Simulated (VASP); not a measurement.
# Pd (an interface model) in VASP: further runs

The runs below take Pd (an interface model) through relaxation of cell and atoms, single point, with LDA.

Program: VASP 6.6.1. These are calculated values, not measurements. Logs are shortened: lines on timing, memory, paths and dates and some standing lists are left out, and cuts for length are marked.

### 1 The structure

The cell holds a interface, 12 atoms: a = 2.715 Å, b = 2.715 Å, c = 26.603 Å, α = 90.00°, β = 90.00°, γ = 120.00°.

The cell was built by a generator and needn't be a form met in nature.

### 2 Relaxation of cell and atoms, LDA

The input, INCAR:

```
PREC = Accurate
ENCUT = 520
EDIFF = 1E-7
ISMEAR = 1
SIGMA = 0.1
LREAL = False
LASPH = True
NELM = 120
ALGO = Normal
ISIF = 3
LWAVE = False
LCHARG = False
IBRION = 2
NSW = 90
EDIFFG = -0.01
LATTICE_CONSTRAINTS = .FALSE. .FALSE. .TRUE.
KPAR = 4
```

The input, KPOINTS:

```
Automatic mesh
0
Gamma
  20 20 3
```

The input, POSCAR:

```
Pd
1.0
    2.7151203200      0.0000000000      0.0000000000
   -1.3575602100      2.3513632300      0.0000000000
    0.0000000000      0.0000000000     26.6026381000
Pd
12
Direct
    0.0000000000      0.0000000000      0.0000000000
    0.3333330000      0.6666670000      0.0833333300
    0.6666670000      0.3333330000      0.1666666600
    0.0000000000      0.0000000000      0.2499999900
    0.3333330000      0.6666670000      0.3333333200
    0.6666670000      0.3333330000      0.4166666500
    0.0000000000      0.0000000000      0.4999999800
    0.6666670000      0.3333330000      0.5833333100
    0.3333330000      0.6666670000      0.6666666400
    0.0000000000      0.0000000000      0.7499999700
    0.6666670000      0.3333330000      0.8333333000
    0.3333330000      0.6666670000      0.9166666300
```

Potentials or basis: VASP PAW LDA potentials, release 64 (Pd).

Run with:

```
cat potpaw_LDA.64/Pd/POTCAR > POTCAR
mpirun -np 4 vasp_std > vasp.out
```

OUTCAR:

```text
PREC = Accurate
   ENCUT = 520
   EDIFF = 1E-7
   ISMEAR = 1
   LREAL = False
   LASPH = True
   NELM = 120
   ISIF = 3
   IBRION = 2
   NSW = 90
   EDIFFG = -0.01

 ion  position               nearest neighbor table
   1  0.000  0.000  0.000-   2 2.72  12 2.72   2 2.72   2 2.72  12 2.72  12 2.72
   2  0.333  0.667  0.083-   3 2.72   1 2.72   3 2.72   1 2.72   1 2.72   3 2.72
   3  0.667  0.333  0.167-   2 2.72   4 2.72   2 2.72   4 2.72   4 2.72   2 2.72
   4  0.000  0.000  0.250-   3 2.72   5 2.72   3 2.72   5 2.72   3 2.72   5 2.72
   5  0.333  0.667  0.333-   6 2.72   4 2.72   6 2.72   4 2.72   4 2.72   6 2.72
   6  0.667  0.333  0.417-   5 2.72   7 2.72   5 2.72   7 2.72   7 2.72   5 2.72
   7  0.000  0.000  0.500-   6 2.72   8 2.72   6 2.72   8 2.72   6 2.72   8 2.72
   8  0.667  0.333  0.583-   9 2.72   7 2.72   9 2.72   7 2.72   7 2.72   9 2.72
   9  0.333  0.667  0.667-   8 2.72  10 2.72   8 2.72  10 2.72  10 2.72   8 2.72
  10  0.000  0.000  0.750-   9 2.72  11 2.72   9 2.72  11 2.72   9 2.72  11 2.72
  11  0.667  0.333  0.833-  12 2.72  10 2.72  12 2.72  10 2.72  10 2.72  12 2.72
  12  0.333  0.667  0.917-  11 2.72  11 2.72   1 2.72   1 2.72   1 2.72  11 2.72

  LATTYP: Found a hexagonal cell.
 ALAT       =     2.7151203200
 C/A-ratio  =     9.7979591932

  Lattice vectors:

 A1 = (   2.7151203200,   0.0000000000,   0.0000000000)
 A2 = (  -1.3575602100,   2.3513632300,   0.0000000000)
 A3 = (   0.0000000000,   0.0000000000,  26.6026381000)

Analysis of symmetry for initial positions (statically):
=====================================================================
 Subroutine PRICEL returns:
 Original cell was already a primitive cell.

 Routine SETGRP: Setting up the symmetry group for a
 hexagonal supercell.

 Subroutine GETGRP returns: Found 24 space group operations
 (whereof 12 operations were pure point group operations)
 out of a pool of 24 trial point group operations.

The static configuration has the point symmetry D_3h.
 The point group associated with its full space group is D_6h.

Analysis of symmetry for dynamics (positions and initial velocities):
=====================================================================
 Subroutine PRICEL returns:
 Original cell was already a primitive cell.

 Routine SETGRP: Setting up the symmetry group for a
 hexagonal supercell.

 Subroutine GETGRP returns: Found 24 space group operations
 (whereof 12 operations were pure point group operations)
 out of a pool of 24 trial point group operations.

The dynamic configuration has the point symmetry D_3h.
 The point group associated with its full space group is D_6h.

 Subroutine INISYM returns: Found 24 space group operations
 (whereof 12 operations are pure point group operations),
 and found     1 'primitive' translations

----------------------------------------------------------------------------------------

                                     Primitive cell

  volume of cell :     169.8375

  direct lattice vectors                    reciprocal lattice vectors
     2.715120320  0.000000000  0.000000000     0.368307803  0.212642612  0.000000000
    -1.357560210  2.351363230  0.000000000     0.000000000  0.425285208  0.000000000
     0.000000000  0.000000000 26.602638100     0.000000000  0.000000000  0.037590257

  length of vectors
     2.715120320  2.715120396 26.602638100     0.425285220  0.425285208  0.037590257

  position of ions in fractional coordinates (direct lattice)
     0.000000000  0.000000000  0.000000000
     0.333333000  0.666667000  0.083333330
     0.666667000  0.333333000  0.166666660
     0.000000000  0.000000000  0.249999990
     0.333333000  0.666667000  0.333333320
     0.666667000  0.333333000  0.416666650
     0.000000000  0.000000000  0.499999980
     0.666667000  0.333333000  0.583333310
     0.333333000  0.666667000  0.666666640
     0.000000000  0.000000000  0.749999970
     0.666667000  0.333333000  0.833333300
     0.333333000  0.666667000  0.916666630

  ion indices of the primitive-cell ions
   primitive index   ion index
                 1           1
                 2           2
                 3           3
                 4           4
                 5           5
                 6           6
                 7           7
                 8           8
                 9           9
                10          10
                11          11
                12          12

----------------------------------------------------------------------------------------

 KPOINTS: Automatic mesh

Automatic generation of k-mesh.
 Grid dimensions read from file:
 generate k-points for:   20   20    3

 Generating k-lattice:

  Cartesian coordinates                     Fractional coordinates (reciprocal lattice)
     0.018415390  0.010632131  0.000000000     0.050000000 -0.000000000  0.000000000
     0.000000000  0.021264260  0.000000000     0.000000000  0.050000000  0.000000000
     0.000000000  0.000000000  0.012530086     0.000000000  0.000000000  0.333333333

  Length of vectors
     0.021264261  0.021264260  0.012530086

  Shift w.r.t. Gamma in fractional coordinates (k-lattice)
     0.000000000  0.000000000  0.000000000

 Subroutine IBZKPT returns following result:
 ===========================================

 Found     88 irreducible k-points:

 Following reciprocal coordinates:
            Coordinates               Weight
  0.000000  0.000000  0.000000      1.000000
  0.050000  0.000000  0.000000      6.000000
  0.100000  0.000000  0.000000      6.000000
  0.150000  0.000000  0.000000      6.000000
  0.200000  0.000000  0.000000      6.000000
  0.250000  0.000000  0.000000      6.000000
[... 16 lines left out ...]
  0.200000  0.100000  0.000000     12.000000
  0.250000  0.100000  0.000000     12.000000
 [... further k-points ...]
   k-points           NKPTS =     88   k-points in BZ     NKDIM =     88   number of bands    NBANDS=     72
   number of dos      NEDOS =    301   number of ions     NIONS =     12
   total plane-waves  NPLWV =  80000
   dimension x,y,z NGX =    20 NGY =   20 NGZ =  200
   dimension x,y,z NGXF=    40 NGYF=   40 NGZF=  400
   ions per type =              12
   NGX,Y,Z   is equivalent  to a cutoff of  12.25, 12.25, 12.50 a.u.
   NGXF,Y,Z  is equivalent  to a cutoff of  24.49, 24.49, 25.00 a.u.
 SYSTEM =  unknown system
   PREC   = accura    normal or accurate (medium, high low for compatibility)
   ISTART =      0    job   : 0-new  1-cont  2-samecut
   ICHARG =      2    charge: 1-file 2-atom 10-const
   ISPIN  =      1    spin polarized calculation?
   LNONCOLLINEAR =      F non collinear calculations
   LSORBIT =      F    spin-orbit coupling
   LASPH  =      T    aspherical Exc in radial PAW
   ENCUT  =  520.0 eV  38.22 Ry    6.18 a.u.   5.05  5.05 49.46*2*pi/ulx,y,z
   NELM   =    120;   NELMIN=  2; NELMDL= -5     # of ELM steps
   EDIFF  = 0.1E-06   stopping-criterion for ELM
   LREAL  =      F    real-space projection
   EDIFFG = -.1E-01   stopping-criterion for IOM
   NSW    =     90    number of steps for IOM
   IBRION =      2    ionic relax: 0-MD 1-quasi-New 2-CG
   NFREE  =      1    steps in history (QN), initial steepest desc. (CG)
   ISIF   =      3    stress and relaxation
   ISYM   =      2    0-nonsym 1-usesym 2-fastsym
   POTIM  = 0.5000    time-step for ionic-motion
   TEBEG  =    0.0;   TEEND  =   0.0 temperature during run
   PSTRESS=    0.0 pullay stress
   NELECT =     120.0000    total number of electrons
   NUPDOWN=      -1.0000    fix difference up-down
   EMIN   =  10.00;   EMAX   =-10.00  energy-range for DOS
   EFERMI =   0.00;   METHOD = LEGACY
   ISMEAR =     1;   SIGMA  =   0.10  broadening in eV -4-tet -1-fermi 0-gaus
   EFERMI_NEDOS =   21; number of points for ismear=-14 and -15
   IALGO  =     38    algorithm
   IMIX   =      4    mixing-type and parameters
     AMIX     =   0.40;   BMIX     =  1.00
     AMIX_MAG =   1.60;   BMIX_MAG =  1.00
  volume/ion in A,a.u.               =      14.15        95.51
  Fermi-wavevector in a.u.,A,eV,Ry     =   1.458112  2.755431 28.927200  2.126089
  Thomas-Fermi vector in A             =   2.574834
   LORBIT       =      0    0 simple, 1 ext, 2 COOP (PROOUT), +10 PAW based schemes
   GGA     = CA    functional components
   LHFCALC =     F    Hartree Fock is set to
   AEXX    =    0.0000 exact exchange contribution
   IVDW    =     0    specifies the selected vdW correction
   LEPSILON=     F    determine dielectric tensor
   LRPA    =     F    only Hartree local field effects (RPA)
 conjugate gradient relaxation of ions
 non-spin polarized calculation
 Methfessel and Paxton  Order N= 1 SIGMA  =   0.10
  energy-cutoff  :      520.00
  volume of cell :      169.84
 maximum number of plane-waves:      4627
   NGX = 11   NGY = 11   NGZ = 99

--------------------------------------- Ionic step        1  -------------------------------------------

 number of electron     120.0000005 magnetization

 Free energy of the ion-electron system (eV)
  ---------------------------------------------------
  ext. energy  EPLUGINS =         0.00000000
  ---------------------------------------------------
  free energy    TOTEN  =       -77.85927814 eV

  energy without entropy =      -77.85453531  energy(sigma->0) =      -77.85769720

------------------------ aborting loop because EDIFF is reached ----------------------------------------

  FORCE on cell =-STRESS in cart. coord.  units (eV):
  Direction    XX          YY          ZZ          XY          YZ          ZX
  --------------------------------------------------------------------------------------
  -------------------------------------------------------------------------------------
  Total        0.0036787      0.0036787      0.5477426     -0.0000000     -0.0000000      0.0000000
  in kB        0.0347029      0.0347029      5.1671800     -0.0000000     -0.0000000      0.0000000
  external PRESSURE =       1.7455286 kB  Pullay stress =       0.0000000 kB
[... 215 lines left out ...]
  energy  without entropy=      -77.8559398826  energy(sigma->0) =      -77.85913475

--------------------------------------- Ionic step        6  -------------------------------------------

 number of electron     120.0000009 magnetization

 Free energy of the ion-electron system (eV)
  ---------------------------------------------------
  ext. energy  EPLUGINS =         0.00000000
  ---------------------------------------------------
  free energy    TOTEN  =       -77.86083426 eV

  energy without entropy =      -77.85607817  energy(sigma->0) =      -77.85924890

 E-fermi :  10.2841     XC(G=0): -13.7622

 val. band max:       10.2834446155   @ k =   0.2500   0.0000   0.3333
 cond. band min:      10.2847222807   @ k =   0.3500   0.1500   0.0000
 fundamental gap:      0.0012776653
 Fermi energy:        10.2840844511

 k-point     1 :       0.0000    0.0000    0.0000
  band No.  band energies     occupation
      1       2.7391      2.00000
      2       2.9933      2.00000
      3       3.0026      2.00000
      4       3.6919      2.00000
      5       3.7000      2.00000
      6       4.4644      2.00000
[... 1789 lines left out ...]
     71      15.2750      0.00000
     72      17.3433      0.00000

 [... further k-points ...]

------------------------ aborting loop because EDIFF is reached ----------------------------------------

  FORCE on cell =-STRESS in cart. coord.  units (eV):
  Direction    XX          YY          ZZ          XY          YZ          ZX
  --------------------------------------------------------------------------------------
  -------------------------------------------------------------------------------------
  Total       -0.2614028     -0.2614028      0.0171288      0.0000000      0.0000000      0.0000000
  in kB       -2.4623511     -2.4623513      0.1613491      0.0000001      0.0000000      0.0000000
  external PRESSURE =      -1.5877844 kB  Pullay stress =       0.0000000 kB
[... 27 lines left out ...]
  FREE ENERGIE OF THE ION-ELECTRON SYSTEM (eV)
  ---------------------------------------------------
  free  energy   TOTEN  =       -77.8608342597 eV

  energy  without entropy=      -77.8560781669  energy(sigma->0) =      -77.85924890

 reached required accuracy - stopping structural energy minimisation
```

Run time: 19 min. Hardware: 4 MPI ranks of Intel Xeon Platinum 8488C (Sapphire Rapids), shared host; peak memory 0.72 GiB.

What came out:

* Free energy: -77.8608 eV
* Relaxed volume: 14.17 Å³/atom
* Relaxed cell: a = 2.715 Å, b = 2.715 Å, c = 26.642 Å, α = 90.00°, β = 90.00°, γ = 120.00°
* Space group after relaxing (to 0.05 Å): P6_3/mmc (No. 194)
* Energy gained by relaxing: 0.1 meV/atom
* Ionic steps: 6
* Pressure after relaxing: -0.2 GPa
* Largest force after relaxing: 0.008 eV/Å
* Band gap on the k mesh: none (metal or under the smearing width)

Forces in eV/Å, atoms in the order of the input:
```
Pd   0.000  0.000  0.000
Pd   0.000  0.000 -0.002
Pd   0.000  0.000  0.008
Pd   0.000  0.000  0.000
Pd   0.000  0.000 -0.008
Pd   0.000  0.000  0.002
Pd   0.000  0.000  0.000
Pd   0.000  0.000 -0.002
Pd   0.000  0.000  0.008
Pd   0.000  0.000  0.000
Pd   0.000  0.000 -0.008
Pd   0.000  0.000  0.002
```

Step by step:
```
step  energy change (eV)  largest force (eV/Å)  pressure (GPa)  volume (Å³)
   1              0.0000                0.0749            0.17       169.84
   2             -0.0011                0.0289           -0.32       170.21
   3             -0.0011                0.0310           -0.30       170.19
   4             -0.0014                0.0207           -0.21       170.13
   5             -0.0015                0.0241           -0.14       170.07
   6             -0.0016                0.0080           -0.16       170.09
```

Final structure:
```
Pd
1.0
     2.71512    0.00000    0.00000
    -1.35756    2.35136    0.00000
     0.00000    0.00000   26.64171
Pd
12
Direct
  0.00000 0.00000 0.00000
  0.33333 0.66667 0.08363
  0.66667 0.33333 0.16677
  0.00000 0.00000 0.25000
  0.33333 0.66667 0.33323
  0.66667 0.33333 0.41637
  0.00000 0.00000 0.50000
  0.66667 0.33333 0.58363
  0.33333 0.66667 0.66677
  0.00000 0.00000 0.75000
  0.66667 0.33333 0.83323
  0.33333 0.66667 0.91637
```

Levels at points of the mesh, in eV from the Fermi level:
```
           k point  band 56  band 57  band 58  band 59  band 60  band 61
(0.00, 0.00, 0.00)    -1.15    -1.15    -0.99    -0.99    -0.68    -0.68
(0.50, 0.00, 0.00)     0.18     0.20     0.25     0.26     0.30     1.16
```

(Part 1 of 2 ends here.)
